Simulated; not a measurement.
**What a trial cell of SrTa2O5 relaxes into**

All numbers below come from DFT PBE, scalar-relativistic, plane waves, PAW. Cutoff 420 eV, Gaussian smearing, Γ-centred meshes. Cell and atoms relax first on a coarse mesh, the cell is then made exact in the group found at 0.06 to 0.08 Å, and last on a converged mesh; the steps can't lower the symmetry of their start. No spin polarisation.

The guess for SrTa2O5 was proposed by analogy with related compounds (Pmmn, No. 59). Its size is a guess.

```yaml
crystal:
  lattice:
    - [3.85000, 0.00000, 0.00000]
    - [0.00000, 11.80000, 0.00000]
    - [0.00000, 0.00000, 4.60000]
  atoms:
    - { symbol: Sr, position: [0.00000, 0.50000, 0.85900] }
    - { symbol: Sr, position: [0.50000, 0.00000, 0.14100] }
    - { symbol: Ta, position: [0.50000, 0.34800, 0.39200] }
    - { symbol: Ta, position: [0.50000, 0.65200, 0.39200] }
    - { symbol: Ta, position: [0.00000, 0.15200, 0.60800] }
    - { symbol: Ta, position: [0.00000, 0.84800, 0.60800] }
    - { symbol: O, position: [0.50000, 0.36500, 0.05800] }
    - { symbol: O, position: [0.50000, 0.63500, 0.05800] }
    - { symbol: O, position: [0.50000, 0.50000, 0.52000] }
    - { symbol: O, position: [0.00000, 0.67700, 0.51200] }
    - { symbol: O, position: [0.00000, 0.32300, 0.51200] }
    - { symbol: O, position: [0.00000, 0.13500, 0.94200] }
    - { symbol: O, position: [0.00000, 0.86500, 0.94200] }
    - { symbol: O, position: [0.00000, 0.00000, 0.48000] }
    - { symbol: O, position: [0.50000, 0.82300, 0.48800] }
    - { symbol: O, position: [0.50000, 0.17700, 0.48800] }
```

Formation energies are uncorrected and refer to the elements' standard structures at the same level (O₂ as a molecule).

Problem. What does it relax into?

Solution. The symmetry goes from Pmmn (No. 59) to Cmmm (No. 65), and the primitive cell from 16 to 8 atoms. The volume per atom shrinks by 3.3 %, from 13.1 to 12.6 Å³. The shortest distance goes from 1.55 Å (Ta–O) to 1.99 Å (Ta–O). The end is written in a standard setting, so origin, axes and order of atoms can differ from the start's. Conventional cell: a = 4.136 Å, b = 12.289 Å, c = 3.975 Å. Around Sr lie 12 O at 2.77–2.87 Å and 8 Ta at 3.52 Å; around Ta lie 6 O at 1.99–2.18 Å, 2 Ta at 2.93 Å and 4 Sr at 3.52 Å; around O on a site of symmetry m2m lie 2 Ta at 1.99 Å, 6 O at 2.77–2.87 Å and 2 Sr at 2.83 Å; O on a site of symmetry mmm has 2 Ta at 2.04 Å, 8 O at 2.77–2.82 Å and 4 Sr at 2.87 Å; O on a second site of symmetry m2m has 3 Ta at 2.07–2.18 Å and 2 Sr at 2.77 Å.

```
Sr Ta O
1.0
     2.06791   -6.14448    0.00000
     2.06791    6.14448    0.00000
     0.00000    0.00000    3.97518
Sr Ta O
1 2 5
Direct
  0.50000 0.50000 0.00000
  0.16575 0.83425 0.50000
  0.83425 0.16575 0.50000
  0.15750 0.84250 0.00000
  0.84250 0.15750 0.00000
  0.00000 0.00000 0.50000
  0.34348 0.65652 0.50000
  0.65652 0.34348 0.50000
```

Problem. How does it come out in energy, and is it a metal?

Solution. The formation energy is −2.78 eV/atom. The gap on the 8×8×8 mesh of the 8-atom cell is 0 eV (a metal).

A negative formation energy is needed for stability but isn't enough: competing phases decide.

The last run used Gaussian smearing of 0.10 eV. Spin–orbit coupling, which can matter for Ta, is left out. A later test with randomly moved atoms came back to the same energy, though modes that don't fit the test's cell weren't probed.

Wall-clock times, where recorded: PBE single point (2 runs, 8 atoms), 24 to 25 s each; PBE cell relaxation (3 runs, 8 to 16 atoms), 34 s to 2.9 min each. They ran on one thread of Arm Neoverse V1. Launch command: `dft run input.yaml --threads 1 --pin off --max-ram 2560MiB --backend cpu --events-out ev --progress --plain --runs-dir out`. Each time covers all that its run computed. The hosts were shared, and the program was a development build.
